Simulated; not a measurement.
**ZnSi3N: competing structures**

Computed with DFT PBE, scalar-relativistic, plane waves, PAW. All cells share a 420 eV cutoff and Γ-centred k meshes spaced at most about 0.3 Å⁻¹ (about 0.25 or finer for metals, 2π included). No spin polarisation.

Formation energies are uncorrected and refer to the elements' standard structures at the same level (N₂ as a molecule).

Temperature and zero-point effects are left out. Only the structures computed here compete, so a lower one can exist.

Invented guesses were relaxed alike, and ends that match in structure were merged. ΔE counts from the first row. Coordination counts Si or Zn atoms around N (for each partner element, those within 1.25 times its shortest distance or 1.15 times the sum of covalent radii, where it is the nearest in units of that sum or under 1.3; the shortest distance is added where it is long for a bond). The ends were matched against large subsets of the Crystallography Open Database and the Materials Project, so a missing match doesn't prove that a structure is unreported.

```csv
#,reached from,type and space group,atoms,Å³/atom,coordination,ΔE (meV/atom),gap on mesh (eV),in databases
1,LaWN3 type (R3m),R3m (No. 160),5,14.5,N 4,0,0.00,no match
2,RbNO3 type (R32),R32 (No. 155),5,16.5,N 3,57,0.00,no match
3,SrZrO3 type (P4mm),P4mm (No. 99),5,17.5,N 4,304,0.00,no match
4,random cell,Cmmm (No. 65),5,17.1,N 2,442,0.00,no match
5,Mn3PdN type (Pm-3m),"antiperovskite, Pm-3m (No. 221)",5,13.6,N 6,507,0.00,no match
6,random cell,P-6m2 (No. 187),5,14.9,N 2 from 2.5 Å,751,0.00,no match
7,random cell,Pmmm (No. 47),5,18.4,N 2,902,0.00,no match
```

The lowest: Space group R3m (No. 160), trigonal, a = 6.672 Å, c = 5.647 Å. Zn is surrounded by 1 N at 1.96 Å and 3 Si at 2.47 Å; around Si lie 1 N at 1.81 Å and 1 Zn at 2.47 Å; N is surrounded by 3 Si at 1.81 Å and 1 Zn at 1.96 Å. Its energy over the elements is +0.20 eV/atom. A positive value: parting into the elements would lower its energy. An observed structure of this formula, if there is one, may be missing.

```cif
data_structure
_symmetry_space_group_name_H-M 'P 1'
_symmetry_Int_Tables_number 1
_cell_length_a 4.2875
_cell_length_b 4.2875
_cell_length_c 4.2875
_cell_angle_alpha 102.176
_cell_angle_beta 102.176
_cell_angle_gamma 102.176
_cell_volume 72.57
loop_
_atom_site_label
_atom_site_type_symbol
_atom_site_fract_x
_atom_site_fract_y
_atom_site_fract_z
_atom_site_occupancy
Zn1 Zn 0.03817 0.03817 0.03817 1
Si1 Si 0.18559 0.63309 0.63309 1
Si2 Si 0.63309 0.63309 0.18559 1
Si3 Si 0.63309 0.18559 0.63309 1
N1 N 0.38506 0.38506 0.38506 1
```

The second: Space group R32 (No. 155), trigonal, a = 6.195 Å, c = 7.425 Å. Zn is surrounded by 6 Si at 2.55 Å; Si is surrounded by 1 N at 1.76 Å, 2 Si at 2.53 Å and 2 Zn at 2.55 Å; around N lie 3 Si at 1.76 Å. Counting Si or Zn atoms around N, the first has N 4 and the second has N 3. The second holds Si–Si chains (shortest 2.53 Å); in the first the shortest Si–Si distance is 2.72 Å, near bonding range too. Cells relaxed within their symmetry can be saddle points.

```xyz
5
Lattice="3.0976 1.7884 2.4750 -3.0976 1.7884 2.4750 0.0000 -3.5768 2.4750" Properties=species:S:1:pos:R:3 pbc="T T T"
Zn    0.0000    0.0000    3.7126
Si   -2.2190    0.2666    2.4750
Si    0.8786   -2.0550    2.4750
Si    1.3404    1.7884    2.4750
N     0.0000    0.0000    0.0000
```

Some types were kept out of the candidates beforehand, so the set may lack a known form.
